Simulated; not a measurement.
Equation of state of bismuth, fcc

All numbers below come from DFT, revPBE, plane waves (420 eV) with PAW, scalar-relativistic. The PAW files were generated under PBE, with cores re-solved for the functional.

The cell is scaled uniformly from the relaxed one, with fractional coordinates and shape fixed. Energies are extrapolated to zero smearing, pressures are those at the given smearing. Magnetic state: spin not included.

```json
{"V (Å³/atom)": "28.610", "E − E₀ (meV/atom)": "82.3", "P (GPa)": "7.99"}
{"V (Å³/atom)": "29.910", "E − E₀ (meV/atom)": "32.3", "P (GPa)": "4.63"}
{"V (Å³/atom)": "31.211", "E − E₀ (meV/atom)": "6.7", "P (GPa)": "1.98"}
{"V (Å³/atom)": "32.511", "E − E₀ (meV/atom)": "0.2", "P (GPa)": "-0.12"}
{"V (Å³/atom)": "33.812", "E − E₀ (meV/atom)": "8.7", "P (GPa)": "-1.80"}
{"V (Å³/atom)": "35.112", "E − E₀ (meV/atom)": "29.3", "P (GPa)": "-3.15"}
{"V (Å³/atom)": "36.413", "E − E₀ (meV/atom)": "59.7", "P (GPa)": "-4.22"}
```

Question: Fit a third-order Birch-Murnaghan equation.

Answer: V₀ = 32.38 Å³/atom, B₀ = 48 GPa, B₀′ = 4.7.

Cost: 7 timed runs behind this (revPBE equation of state) needed 1.9 to 4 s of wall time each (median 2.6 s), on 2 threads (processor not recorded). The program was a development build.
